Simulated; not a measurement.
**AuCu3-type LaPb3**

Computed with an electronic-structure code (plane waves, PAW, 500 eV cutoff): r²SCAN, scalar-relativistic, no spin polarisation, 8×8×8 k-mesh, Gaussian smearing of 0.05 eV. The datasets are the program's generated set soft_2.

```
La Pb
1.0
     4.94888    0.00000    0.00000
     0.00000    4.94888    0.00000
     0.00000    0.00000    4.94888
La Pb
1 3
Direct
  0.00000 0.00000 0.00000
  0.00000 0.50000 0.50000
  0.50000 0.50000 0.00000
  0.50000 0.00000 0.50000
```

The start was a prototype's sites filled with these elements; the Crystallography Open Database holds the compound in this structure.

Cell and atoms are those of this level's equilibrium.

The cell has space group Pm-3m (read at 0.01 Å). In it the stress is 0.00, 0.00, 0.00, 0.00, 0.00, 0.00 GPa and the largest force component 0.000 eV/Å. Each change below starts from this cell, without further relaxation. Stress is in GPa, positive in compression, in the order xx, yy, zz, yz, xz, xy; energies are counted from the cell above and are free energies with the smearing's entropy, which match forces and stress in a metal.

Problem. What happens when atom 3 (Pb) is moved by 0.05 Å along z?

Solution. The energy changes by 1.9 meV per cell, and the force on it along the shift is -0.076 eV/Å (−F/u = 1.52 eV/Å²). Stress: 0.02, 0.02, 0.01, 0.00, 0.00, 0.00.
```
atom  Fx (eV/Å)     Fy      Fz
 La1      0.000  0.000  -0.014
 Pb2      0.000  0.000   0.045
 Pb3      0.000  0.000  -0.076
 Pb4      0.000  0.000   0.045
```
In a harmonic crystal the energy would rise by −½F·u = ½ × 1.52 × 0.05² eV = 1.9 meV, which matches.

Problem. What stress follows from an engineering strain of 3 % in zz, atoms carried along?

Solution. -1.30, -1.30, -1.72, 0.00, 0.00, 0.00 GPa; the energy changes by 19.0 meV per cell.
The change of the stress over the strain gives a clamped-atom stiffness of about 57 GPa for this component, a secant value that lies under the elastic constant in tension and over it in compression, by several per cent for each per cent of strain.
In a harmonic crystal the energy would rise by V(½Cε² − σ₀ε), with σ₀ the stress of the unstrained cell, = 19.4 meV, which matches.

Problem. All atoms and the cell are disturbed at random:
```
CELL_PARAMETERS angstrom
4.93137 -0.03023 -0.03050
-0.03023 4.87780 0.03113
-0.03050 0.03113 5.00745
ATOMIC_POSITIONS crystal
La 0.99635 0.02144 0.01605
Pb 0.00320 0.51002 0.49843
Pb 0.51155 0.51015 0.00873
Pb 0.48891 0.95839 0.47678
```
Give the energy change, the stress and the forces.

Solution. 147.0 meV per cell; stress 1.25, 1.43, 0.68, -0.15, 0.48, 0.32 GPa.
| atom | Fx (eV/Å) | Fy | Fz |
| --- | --- | --- | --- |
| La1 | 0.068 | -0.161 | -0.651 |
| Pb2 | -0.054 | -0.152 | 0.283 |
| Pb3 | -0.236 | -0.106 | -0.257 |
| Pb4 | 0.222 | 0.418 | 0.625 |

No spin–orbit coupling, a notable omission for heavy elements.

LaPb3 resists a change of volume much more than a change of shape. Under uniaxial strain the transverse stress, -1.30 GPa, is not far below the axial -1.72 GPa, so the resistance to tetragonal shear is small. This suits metallic bonding through delocalised Pb 6p and La 5d states, which depends more on density than on bond angles. Every atom sits on an inversion centre, so homogeneous strain drives no internal displacement, and the clamped-atom stiffness lacks no relaxation term.

The shifted Pb atom moves perpendicular to the plane of its La neighbours. To first order those contacts only bend, while the Pb–Pb contacts out of the plane change length. The other two Pb atoms are pulled along the shift with 0.045 eV/Å each, together more than the 0.076 eV/Å that drives the shifted atom back, while La is pushed against the shift with 0.014 eV/Å. A shift within the plane would stretch La–Pb contacts and probably meet a different restoring force.

The positive curvature concerns one sublattice moving in phase in all cells, and leaves open whether phonons at the zone boundary are stable.

Run times: 4 timed runs behind this (r2SCAN single point; inputs of 4 atoms) took 25 to 93 s of wall time each, on 4 threads of Intel Xeon Platinum 8259CL (Skylake/Cascade Lake). Launch command: `dft run input.yaml --threads 4 --pin off --max-ram 7168MiB --backend cpu --events-out ev --progress --plain --runs-dir out`. The hosts were shared, so the times are rough. The program was a development build.
